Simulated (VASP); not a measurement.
# A VASP study of InAs (r2SCAN): structure first, properties next, part 2 of 4

What structure does InAs take at this level, and what are its properties? Left out of this account: 1 further run (core levels: core levels are not valid at this level). The start is a cell from a database of measured crystal structures.

VASP 6.6.1; r2SCAN; plane waves and PAW (In_d, As).

So far, gap on the k-mesh (eV): step 2 (full relaxation (r2SCAN)) 0.0850; step 3 (second relaxation) 0.0851. The relaxed cell has a = 6.106 Å (conventional setting).

The database entry behind the starting cell differs from later determinations by our own check (about 0.4 % short), so it need not match the best structure at ambient conditions.

**4. Single point with fields (r2SCAN)**

A single point on the relaxed cell gives a clean self-consistent state, with density, ELF and potential written out.

Contents of INCAR:

```
SYSTEM = InAs
PREC = Accurate
ENCUT = 400
EDIFF = 1E-06
NELM = 100
ISMEAR = 0
SIGMA = 0.05
LREAL = .FALSE.
ALGO = Normal
METAGGA = R2SCAN
LASPH = .TRUE.
NBANDS = 15
LORBIT = 11
LWAVE = .FALSE.
LCHARG = .TRUE.
ISIF = 2
LELF = .TRUE.
LVHAR = .TRUE.
```

Contents of POSCAR:

```
InAs
1.0
    0.0000000000      3.0532324213      3.0532324213
    3.0532324213      0.0000000000      3.0532324213
    3.0532324213      3.0532324213      0.0000000000
In As
1 1
Direct
    0.0000000000      0.0000000000      0.0000000000
    0.2500000000      0.2500000000      0.2500000000
```

Contents of KPOINTS:

```
Automatic mesh
0
Gamma
6 6 6
0 0 0
```

Potentials, in the order of the species: In_d and As (PBE family, release 64).

On the command line:

```sh
$ mpirun -np 2 vasp_std
```

The log of the run:

```text
[banner, memory and clock lines left out]
running    2 mpi-ranks, on    1 nodes
 distrk:  each k-point on    2 cores,    1 groups
 distr:  one band on    1 cores,    2 groups

 POSCAR found type information on POSCAR InAs
 POSCAR found :  2 types and       2 ions
 [... a notice as in an earlier step ...]

 LDA part: xc-table for (None), standard interpolation
|                                                                             |
|           W    W    AA    RRRRR   N    N  II  N    N   GGGG   !!!           |
|           W    W   A  A   R    R  NN   N  II  NN   N  G    G  !!!           |
|           W    W  A    A  R    R  N N  N  II  N N  N  G       !!!           |
|           W WW W  AAAAAA  RRRRR   N  N N  II  N  N N  G  GGG   !            |
|           WW  WW  A    A  R   R   N   NN  II  N   NN  G    G                |
|           W    W  A    A  R    R  N    N  II  N    N   GGGG   !!!           |
|                                                                             |
|     The number of bands has been changed from the values supplied in        |
|     The orbitals not found in the WAVECAR file will be initialized with     |
|     random numbers, which is usually adequate. For correlated               |
|     calculations, however, you should redo the groundstate calculation.     |
|     I found NBANDS = 15. Now, NBANDS = 16.                                  |
|                                                                             |

 POSCAR, INCAR and KPOINTS ok, starting setup
 FFT: planning ... GRIDC
 FFT: planning ... GRID_SOFT
 FFT: planning ... GRID
 WAVECAR not read
 entering main loop
       N       E                     dE             d eps       ncg     rms          rms(c)
DAV:   1     0.767498677202E+02    0.76750E+02   -0.73368E+03   512   0.104E+03
DAV:   2    -0.344015990572E+02   -0.11115E+03   -0.10752E+03   608   0.271E+02
DAV:   3    -0.412523824576E+02   -0.68508E+01   -0.68338E+01   608   0.706E+01
DAV:   4    -0.414376882867E+02   -0.18531E+00   -0.18521E+00   744   0.131E+01
DAV:   5    -0.414456184538E+02   -0.79302E-02   -0.79301E-02   664   0.215E+00    0.593E+00
DAV:   6    -0.380513992045E+02    0.33942E+01   -0.15111E+00   664   0.264E+01    0.292E+00
DAV:   7    -0.380341425375E+02    0.17257E-01   -0.21624E-01   552   0.348E+00    0.177E+00
DAV:   8    -0.380418951019E+02   -0.77526E-02   -0.18368E-02   744   0.115E+00    0.700E-01
DAV:   9    -0.380432979044E+02   -0.14028E-02   -0.17872E-03   696   0.328E-01    0.196E-01
DAV:  10    -0.380433292522E+02   -0.31348E-04   -0.18943E-04   704   0.133E-01    0.174E-01
DAV:  11    -0.380433642799E+02   -0.35028E-04   -0.76722E-05   576   0.124E-01    0.451E-02
DAV:  12    -0.380433554643E+02    0.88156E-05   -0.19108E-05   704   0.373E-02    0.445E-02
DAV:  13    -0.380433554974E+02   -0.33074E-07   -0.33972E-06   616   0.123E-02
   1 F= -.38043355E+02 E0= -.38043250E+02  d E =-.210932E-03
```

The job ended after 23 s (2 MPI ranks of Intel Xeon Platinum 8259CL at 2.50GHz (Skylake/Cascade Lake), shared host; peak memory 0.26 GiB; 38 s of CPU time).

Parts of OUTCAR (step 4):

```text
The static configuration has the point symmetry T_d .

 Found     16 irreducible k-points:

   k-points           NKPTS =     16   k-points in BZ     NKDIM =     16   number of bands    NBANDS=     16

   NELECT =      18.0000    total number of electrons

 E-fermi :   4.0394

 k-point     1 :       0.0000    0.0000    0.0000
  band No.  band energies     occupation
    ...
      5     -10.6838      2.00000
      6      -8.1231      2.00000
      7       3.9854      1.87331
      8       3.9854      1.87327
      9       3.9854      1.87327
     10       4.0704      0.38016
     11       8.2384      0.00000
     12       8.2384      0.00000
     13       8.2384      0.00000
     14      11.9354      0.00000
    ...

 k-point     2 :       0.1667    0.0000    0.0000
  band No.  band energies     occupation
    ...
      5     -10.6837      2.00000
      6      -7.8408      2.00000
      7       1.5484      2.00000
      8       3.6810      2.00000
      9       3.6810      2.00000
     10       5.4846      0.00000
     11       8.6245      0.00000
     12       8.6799      0.00000
     13       8.6799      0.00000
     14      13.0264      0.00000
    ...

  Total        0.0232945      0.0232945      0.0232945      0.0000000      0.0000000      0.0000000
  in kB        0.6556237      0.6556237      0.6556237      0.0000000      0.0000000      0.0000000
  external PRESSURE =       0.6556237 kB  Pullay stress =       0.0000000 kB

 POSITION                                       TOTAL-FORCE (eV/Angst)
 -----------------------------------------------------------------------------------
      0.00000      0.00000      0.00000        -0.000000     -0.000000     -0.000000
      1.52662      1.52662      1.52662         0.000000      0.000000      0.000000
 -----------------------------------------------------------------------------------
    total drift:                                0.000015      0.000015      0.000015

  FREE ENERGIE OF THE ION-ELECTRON SYSTEM (eV)
  ---------------------------------------------------
  free  energy   TOTEN  =       -38.0433554974 eV

  energy  without entropy=      -38.0431445655  energy(sigma->0) =      -38.04325003

[... 8 parts as in an earlier step ...]

[... 5 further parts left out ...]
```

This step gave:

| Property | Result |
| --- | --- |
| SCF cycles | 13 |
| bands | 16 |
| Fermi energy | 4.039 eV |
| pressure | 0.06556 GPa |
| gap on the k-mesh | 0.08500 eV |
| least direct gap on the k-mesh | 0.08500 eV |

Valence electrons inside each PAW sphere by angular momentum. Sphere charges, by row:

| atom | s (e) | p (e) | d (e) | tot (e) |
| --- | --- | --- | --- | --- |
| In1 | 0.831 | 0.736 | 9.888 | 11.46 |
| As2 | 1.212 | 1.603 | 0.021 | 2.836 |

ELF in the ac plane of a cell with a along [110], b along [-110] and c along [001] of the cube at fractional y = 0.000, with atoms of In and As within 0.2 Å of it. It is the smooth field of the valence electrons, not physical close to the nuclei.

Values, 9 rows by 16 columns, each cell a mean:
```
0.10 0.28 0.53 0.75 0.75 0.64 0.34 0.14 0.10 0.28 0.53 0.75 0.75 0.64 0.34 0.14
0.26 0.47 0.82 0.75 0.69 0.84 0.61 0.29 0.26 0.47 0.82 0.75 0.69 0.84 0.61 0.29
0.17 0.52 0.77 0.66 0.60 0.77 0.64 0.24 0.17 0.52 0.77 0.66 0.60 0.77 0.64 0.24
0.04 0.25 0.59 0.76 0.77 0.66 0.36 0.07 0.04 0.25 0.59 0.76 0.77 0.66 0.36 0.07
0.01 0.04 0.19 0.38 0.41 0.25 0.07 0.01 0.01 0.04 0.19 0.38 0.41 0.25 0.07 0.01
0.03 0.03 0.03 0.05 0.05 0.03 0.02 0.03 0.03 0.03 0.03 0.05 0.05 0.03 0.02 0.03
0.15 0.11 0.05 0.02 0.01 0.03 0.09 0.15 0.15 0.11 0.05 0.02 0.01 0.03 0.09 0.15
0.25 0.24 0.15 0.05 0.04 0.12 0.22 0.25 0.25 0.24 0.15 0.05 0.04 0.12 0.22 0.25
0.07 0.24 0.26 0.30 0.30 0.27 0.27 0.09 0.07 0.24 0.26 0.30 0.30 0.27 0.27 0.09
```
Columns run along a (8.6 Å), rows up along c (6.1 Å), edges of the conventional cell, whose origin can differ from the input's. Atoms in or near the plane, at fractional coordinates: In at (0.50, 0.00), In at (0.00, 0.00), As at (0.75, 0.75), As at (0.25, 0.75).

Valence density in the ac plane of a cell with a along [110], b along [-110] and c along [001] of the cube at fractional y = 0.000, with atoms of In and As within 0.2 Å of it. It is the smooth field of the valence electrons, not physical close to the nuclei.

Ten steps, logarithmic in the rise over the least value, from '0' (0 e/Å³) to '9' (10 e/Å³), each cell a mean:
```
985333333479985333333479
764444444456764444444456
433444444334433444444334
233442034332233442034332
223343244322223343244322
222344443322222344443322
222233333222222233333222
222223322222222223322222
222222222222222222222222
222222222222222222222222
222222222222222222222222
222222222222222222222222
332222222223332222222223
543222222335543222222335
874322222368874322222368
985322223479985322223479
```
Columns run along a (8.6 Å), rows up along c (6.1 Å), edges of the conventional cell, whose origin can differ from the input's. Atoms in or near the plane, at fractional coordinates: In at (0.50, 0.00), In at (0.00, 0.00), As at (0.75, 0.75), As at (0.25, 0.75).

Electrostatic potential energy in the ac plane of a cell with a along [110], b along [-110] and c along [001] of the cube at fractional y = 0.000, with atoms of In and As within 0.2 Å of it. With pseudopotentials it is smooth inside the atoms' cores, unlike the true potential.

Ten even steps from '_' (-75 eV) to '@' (4 eV), each cell a mean:
```
__..++%%@@@@@@@@@@##::____..++%%@@@@@@@@@@##::__
::==##@@%%####%%@@%%**--::==##@@%%####%%@@%%**--
##%%@@%%**======##@@%%%%##%%@@%%**======##@@%%%%
@@@@@@%%==++##==**@@@@@@@@@@@@%%==++##==**@@@@@@
@@@@@@%%====++==**@@@@@@@@@@@@%%====++==**@@@@@@
@@@@@@@@##++==**%%@@@@@@@@@@@@@@##++==**%%@@@@@@
@@@@@@@@@@%%%%@@@@@@@@@@@@@@@@@@@@%%%%@@@@@@@@@@
@@@@@@@@@@@@@@@@@@@@@@@@@@@@@@@@@@@@@@@@@@@@@@@@
@@@@@@@@@@@@@@@@@@@@@@@@@@@@@@@@@@@@@@@@@@@@@@@@
@@@@@@@@@@@@@@@@@@@@@@@@@@@@@@@@@@@@@@@@@@@@@@@@
@@@@@@@@@@@@@@@@@@@@@@@@@@@@@@@@@@@@@@@@@@@@@@@@
@@@@@@@@@@@@@@@@@@@@@@@@@@@@@@@@@@@@@@@@@@@@@@@@
@@@@@@@@@@@@@@@@@@@@@@@@@@@@@@@@@@@@@@@@@@@@@@@@
++##%%@@@@@@@@@@@@@@%%**++##%%@@@@@@@@@@@@@@%%**
__::**@@@@@@@@@@@@%%==..__::**@@@@@@@@@@@@%%==..
____++%%@@@@@@@@@@##::______++%%@@@@@@@@@@##::__
```
Columns run along a (8.6 Å; values clipped at the 3rd and 97th percentile), rows up along c (6.1 Å), edges of the conventional cell, whose origin can differ from the input's. Atoms in or near the plane, at fractional coordinates: In at (0.50, 0.00), In at (0.00, 0.00), As at (0.75, 0.75), As at (0.25, 0.75).

In this run the pressure is 0.07 GPa, small enough to go on.

**5. Band structure (r2SCAN)**

Levels along the symmetry lines show where the bands peak and cross; KPOINTS_OPT computes them in the converged potential.

Contents of INCAR:

```
SYSTEM = InAs
PREC = Accurate
ENCUT = 400
EDIFF = 1E-06
NELM = 100
ISMEAR = 0
SIGMA = 0.05
LREAL = .FALSE.
ALGO = Normal
METAGGA = R2SCAN
LASPH = .TRUE.
NBANDS = 21
LORBIT = 11
LWAVE = .FALSE.
LCHARG = .FALSE.
KPAR = 2
```

POSCAR is that of step 4.

KPOINTS is that of step 4.

Contents of KPOINTS_OPT:

```
Line mode
16
Line-mode
Reciprocal
  0.00000000   0.00000000   0.00000000 GAMMA
  0.50000000   0.00000000   0.50000000 X

  0.50000000   0.00000000   0.50000000 X
  0.50000000   0.25000000   0.75000000 W

  0.50000000   0.25000000   0.75000000 W
  0.37500000   0.37500000   0.75000000 K

  0.37500000   0.37500000   0.75000000 K
  0.00000000   0.00000000   0.00000000 GAMMA

  0.00000000   0.00000000   0.00000000 GAMMA
  0.50000000   0.50000000   0.50000000 L

  0.50000000   0.50000000   0.50000000 L
  0.62500000   0.25000000   0.62500000 U

  0.62500000   0.25000000   0.62500000 U
  0.50000000   0.25000000   0.75000000 W

  0.50000000   0.25000000   0.75000000 W
  0.50000000   0.50000000   0.50000000 L

  0.50000000   0.50000000   0.50000000 L
  0.37500000   0.37500000   0.75000000 K

  0.62500000   0.25000000   0.62500000 U
  0.50000000   0.00000000   0.50000000 X
```

On the command line:

```sh
$ mpirun -np 2 vasp_std
```

The log of the run:

```text
[... set-up lines as in an earlier step ...]
 entering main loop
       N       E                     dE             d eps       ncg     rms          rms(c)
DAV:   1     0.892322347229E+02    0.89232E+02   -0.67553E+03   708   0.778E+02
DAV:   2    -0.311849880525E+02   -0.12042E+03   -0.11221E+03   720   0.246E+02
DAV:   3    -0.411432632455E+02   -0.99583E+01   -0.98711E+01   788   0.691E+01
DAV:   4    -0.414276356936E+02   -0.28437E+00   -0.28411E+00   839   0.116E+01
DAV:   5    -0.414455033231E+02   -0.17868E-01   -0.17866E-01  1015   0.264E+00    0.594E+00
DAV:   6    -0.380516369231E+02    0.33939E+01   -0.12950E+00   839   0.201E+01    0.292E+00
DAV:   7    -0.380342937261E+02    0.17343E-01   -0.18752E-01   750   0.265E+00    0.177E+00
DAV:   8    -0.380419134810E+02   -0.76198E-02   -0.17420E-02   810   0.868E-01    0.698E-01
DAV:   9    -0.380432929953E+02   -0.13795E-02   -0.15726E-03   786   0.249E-01    0.201E-01
DAV:  10    -0.380433301786E+02   -0.37183E-04   -0.17453E-04   945   0.104E-01    0.169E-01
DAV:  11    -0.380433591654E+02   -0.28987E-04   -0.66481E-05   722   0.877E-02    0.378E-02
DAV:  12    -0.380433554489E+02    0.37165E-05   -0.85305E-06   845   0.195E-02    0.323E-02
DAV:  13    -0.380433555484E+02   -0.99439E-07   -0.13767E-06   747   0.965E-03
   1 F= -.38043356E+02 E0= -.38043250E+02  d E =-.210973E-03
 Start KPOINTS_OPT (optional k-point list driver)
k-point batch [1-16\160]
       N       E                     dE             ncg
DAV:   1     0.367399086519E+03   -0.37789E+04      705
DAV:   2    -0.158688199026E+04   -0.19543E+04      712
DAV:   3    -0.175654282116E+04   -0.16966E+03      784
DAV:   4    -0.176112169508E+04   -0.45789E+01      881
DAV:   5    -0.176134362513E+04   -0.22193E+00      977
DAV:   6    -0.176134826798E+04   -0.46428E-02      905
DAV:   7    -0.176134840424E+04   -0.13626E-03      991
DAV:   8    -0.176134840556E+04   -0.13195E-05      715
DAV:   9    -0.176134840563E+04   -0.75727E-07      521
[...]
k-point batch [145-160\160]
       N       E                     dE             ncg
DAV:   1     0.241862785943E+03   -0.82749E+04      685
DAV:   2    -0.169547527695E+04   -0.19373E+04      692
DAV:   3    -0.187231581217E+04   -0.17684E+03      837
DAV:   4    -0.187721599497E+04   -0.49002E+01      816
DAV:   5    -0.187748119071E+04   -0.26520E+00      977
DAV:   6    -0.187748641646E+04   -0.52258E-02      856
DAV:   7    -0.187748658968E+04   -0.17322E-03     1019
DAV:   8    -0.187748659149E+04   -0.18098E-05      739
DAV:   9    -0.187748659157E+04   -0.76554E-07      517
```

Run time: 1.9 min. Hardware: 2 MPI ranks; peak memory 0.32 GiB.

Parts of OUTCAR (step 5):

```text
   k-points           NKPTS =     16   k-points in BZ     NKDIM =     16   number of bands    NBANDS=     21

   NELECT =      18.0000    total number of electrons

 E-fermi :   4.0395

 k-point     1 :       0.0000    0.0000    0.0000
  band No.  band energies     occupation
    ...
      5     -10.6835      2.00000
      6      -8.1229      2.00000
      7       3.9855      1.87327
      8       3.9855      1.87323
      9       3.9855      1.87323
     10       4.0706      0.38026
     11       8.2385      0.00000
     12       8.2385      0.00000
     13       8.2385      0.00000
     14      11.9354      0.00000
    ...

  Total        0.0179134      0.0179134      0.0179134      0.0000000     -0.0000000     -0.0000000
  in kB        0.5041736      0.5041736      0.5041736      0.0000000     -0.0000000     -0.0000000
  external PRESSURE =       0.5041736 kB  Pullay stress =       0.0000000 kB

 POSITION                                       TOTAL-FORCE (eV/Angst)
 -----------------------------------------------------------------------------------
      0.00000      0.00000      0.00000         0.000000     -0.000000     -0.000000
      1.52662      1.52662      1.52662        -0.000000      0.000000      0.000000
 -----------------------------------------------------------------------------------
    total drift:                                0.000015      0.000015      0.000015

  FREE ENERGIE OF THE ION-ELECTRON SYSTEM (eV)
  ---------------------------------------------------
  free  energy   TOTEN  =       -38.0433555484 eV

  energy  without entropy=      -38.0431445756  energy(sigma->0) =      -38.04325006

[... 7 parts as in an earlier step ...]

[... 9 further parts left out ...]
```

Spin-orbit coupling is off here; with elements this heavy it splits and shifts levels by tenths of an eV or more.

This step gave:

* bands: 21
* Fermi energy: 4.040 eV
* pressure: 0.05042 GPa
* least gap on mesh and path: 0.08460 eV
* least direct gap on mesh and path: 0.08490 eV

Electronic bands along the path, in eV, zero at the valence-band top; v1 is the highest filled band, c1 the lowest empty one:

| point | v3 | v2 | v1 | c1 | c2 | c3 | c4 |
| --- | --- | --- | --- | --- | --- | --- | --- |
| Γ | 0.00 | 0.00 | 0.00 | 0.08 | 4.25 | 4.25 | 4.25 |
| 0.47 of the way | -3.43 | -1.29 | -1.29 | 2.68 | 3.01 | 6.39 | 6.39 |
| X | -5.81 | -2.30 | -2.30 | 1.87 | 2.34 | 9.63 | 9.73 |
| 0.47 of the way | -5.75 | -2.59 | -2.55 | 2.68 | 3.09 | 7.93 | 8.21 |
| W | -5.67 | -2.91 | -2.81 | 4.47 | 4.57 | 5.41 | 6.48 |
| 0.53 of the way | -5.67 | -3.14 | -2.28 | 3.11 | 4.59 | 6.53 | 7.21 |
| K | -5.67 | -3.22 | -1.92 | 2.42 | 4.56 | 7.73 | 7.81 |
| 0.53 of the way | -3.82 | -1.80 | -0.49 | 2.53 | 4.68 | 5.03 | 5.52 |
| Γ | 0.00 | 0.00 | 0.00 | 0.08 | 4.25 | 4.25 | 4.25 |
| 0.47 of the way | -3.42 | -0.51 | -0.51 | 1.54 | 4.92 | 4.92 | 5.29 |
| L | -5.73 | -0.97 | -0.97 | 1.25 | 5.02 | 5.02 | 7.24 |
| 0.47 of the way | -5.62 | -2.38 | -1.33 | 2.53 | 4.66 | 5.90 | 7.25 |
| U | -5.67 | -3.22 | -1.92 | 2.42 | 4.56 | 7.73 | 7.81 |
| 0.47 of the way | -5.67 | -3.14 | -2.28 | 3.11 | 4.59 | 6.53 | 7.21 |
| W | -5.67 | -2.91 | -2.81 | 4.47 | 4.57 | 5.41 | 6.48 |
| 0.47 of the way | -5.58 | -2.78 | -1.70 | 3.20 | 4.39 | 6.15 | 7.55 |
| L | -5.73 | -0.97 | -0.97 | 1.25 | 5.02 | 5.02 | 7.24 |
| 0.53 of the way | -5.60 | -2.61 | -1.42 | 2.63 | 4.75 | 6.14 | 7.10 |
| K | -5.67 | -3.22 | -1.92 | 2.42 | 4.56 | 7.73 | 7.81 |
| jump to U | -5.67 | -3.22 | -1.92 | 2.42 | 4.56 | 7.73 | 7.81 |
| 0.47 of the way | -5.77 | -2.74 | -2.19 | 2.15 | 3.05 | 8.61 | 8.93 |
| X | -5.81 | -2.30 | -2.30 | 1.87 | 2.34 | 9.63 | 9.73 |

Of the projections kept (In, As), the largest for each band there; the rest of the weight can lie on other orbitals:

| point | v3 | v2 | v1 | c1 | c2 | c3 | c4 |
| --- | --- | --- | --- | --- | --- | --- | --- |
| Γ | As 0.77 | As 0.77 | As 0.77 | In 0.55 | In 0.83 | In 0.83 | In 0.83 |
| X | In 0.74 | As 0.62 | As 0.62 | In 0.69 | In 0.63 | As 0.83 | In 0.55 |
| W | In 0.75 | As 0.62 | As 0.57 | As 0.57 | As 0.70 | In 0.73 | In 0.72 |
| K | In 0.74 | As 0.59 | As 0.63 | In 0.65 | As 0.57 | In 0.61 | In 0.55 |
| Γ | As 0.77 | As 0.77 | As 0.77 | In 0.55 | In 0.83 | In 0.83 | In 0.83 |
| L | In 0.65 | As 0.68 | As 0.68 | In 0.64 | In 0.72 | In 0.72 | As 0.70 |

The electronic bands as a text plot (rows in eV, shown from -5.8 to 4.3 only):

```
    4.0 |+           +          +++              + +          +
    3.6 | ++        +                               +
    3.2 |   +++     +  +
    2.8 |   +  +   +      ++++               +  +    +     ++  +
    2.4 |    ++ ++++    ++    +             + ++      +   +  ++ +
    1.9 |  +   ++++            +           +           +       ++
    1.5 | +                     +   ++++                 +
    1.1 |                               +++             +
    0.7 |+                       + +
    0.3 |                         +
   -0.2 |**                   *******
   -0.6 |* *                 *  **   ***
   -1.0 |   *               *  *   *    ****           ****
   -1.4 | *  *            **  *             **       *** * *
   -1.8 |  *  **        **      *   *      *  **          * **
   -2.2 |       ***    *     *              *   *  ** *       ***
   -2.7 |          ****     *  *                 **  *     *   *
   -3.1 |   *        **** **         *       ********       ***
   -3.5 |                *    *
   -3.9 |    *                        *
   -4.3 |     *              *
   -4.8 |                   *          *
   -5.2 |      *           *            *
   -5.6 |       ***********              ************************
         Γ       X    W  K        Γ      L     U  W     L   K|U X
```

The path finds the gap of the mesh within 0.02 eV, so the mesh comes close to both band edges.

(Part 2 of 4 ends here.)

[Lines on the potential files, build, host, timing and source positions are cut from VASP's logs without a mark.]

[Logs are printed without paths, hosts, clocks, repeated set-up lines and the standing remarks that a program may print on its own settings, such as how far it seeks lower states.]

[Hosts, paths, dates, database ids (printed as entryN), source tags and the programs' standing remarks are cut or masked in the printed files.]

[A measured line is paired with the nearest computed mode of its activity, which favours agreement.]

[In band tables of VASP the shares of atoms and orbitals are scaled to a sum of 1 inside the atoms' spheres.]
